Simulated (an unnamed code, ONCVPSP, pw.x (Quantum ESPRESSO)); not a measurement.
**From atom to crystal: ONCV potential for B**

| Property | Result |
| --- | --- |
| Element | boron (B) |
| Generator | ONCVPSP 4.0.1.1 (patched build) |
| Type | optimised norm-conserving Vanderbilt (ONCV) |
| Functional | PBEsol |
| Relativity | scalar-relativistic |
| Frozen core | [He] |
| Valence charge | 3 |
| Reference configuration | 2s1.5 (charge +1.5) |
| Partial waves | 2s: rc 1.40 bohr, ncon 3, nbas 6, qcut 3.6 1/bohr, 2 projectors, debl 3.1 Ha; p scattering state at 0.11 Ha: rc 1.20 bohr, ncon 3, nbas 8, qcut 6.1 1/bohr, 2 projectors, debl 2.3 Ha; d scattering state at 0.07 Ha: rc 1.10 bohr, ncon 5, nbas 9, qcut 10 1/bohr, 2 projectors, debl 1 Ha |
| Local potential | polynomial inside 0.95 bohr (lpopt 2, dvloc0 3 Ha) |
| Core correction | none |

In the p channel the program set the typed energies aside and used 0.050, 2.350 Ha.

Crystal test: fcc B in pw.x 7.5, no spin, 18³ k-points, Fermi–Dirac smearing 0.01 Ry, cutoffs 120/480 Ry. The reference is all-electron LAPW (unnamed code) with the same functional, mesh and smearing; V0 and B0 come from Birch–Murnaghan fits to the pressures at five volumes. Errors are pseudo minus all-electron; Δ is the rms difference of the E(V) curves that follow from these fits, minima aligned, over ±6 % about the mean V0. Mesh and smearing are coarse, so the numbers serve the comparison and aren't converged zero-temperature values; the lattice is a test structure that the element need not adopt.

```
V (Å³/atom)  P all-electron (GPa)  P pseudo (GPa)
      5.544                 15.12            8.51
      5.690                  6.84            0.69
      5.836                 -0.51           -6.25
      5.982                 -7.04          -12.40
      6.128                -12.83          -17.84
```

All-electron: a0 = 2.856 Å (V0 = 5.83 Å³/atom), B0 = 278.7 GPa.

Pseudopotential: mean pressure error (GPa): -5.78; a0 (Å): 2.836; a0 error (%): -0.70; B0 error (%): +2.1; Δ (meV/atom): 7.5. This is a poor potential for the solid.

**Question.** At the middle volume, how do free energy and pressure move when the wave cutoff is lowered (ecutrho kept at four times it)?

**Answer.**

| cutoff (Ry) | shift of F (meV/atom) | shift of P (GPa) |
| --- | --- | --- |
| 54 | +58.4 | +0.62 |
| 72 | +29.9 | -1.49 |
| 96 | +6.9 | +0.14 |

The run at the middle volume (195 k-points, 6 iterations) took about 21 s on one core of a shared host (Intel(R) Xeon(R) Platinum 8259CL CPU @ 2.50GHz, 96 threads, 755 GiB, load 18).
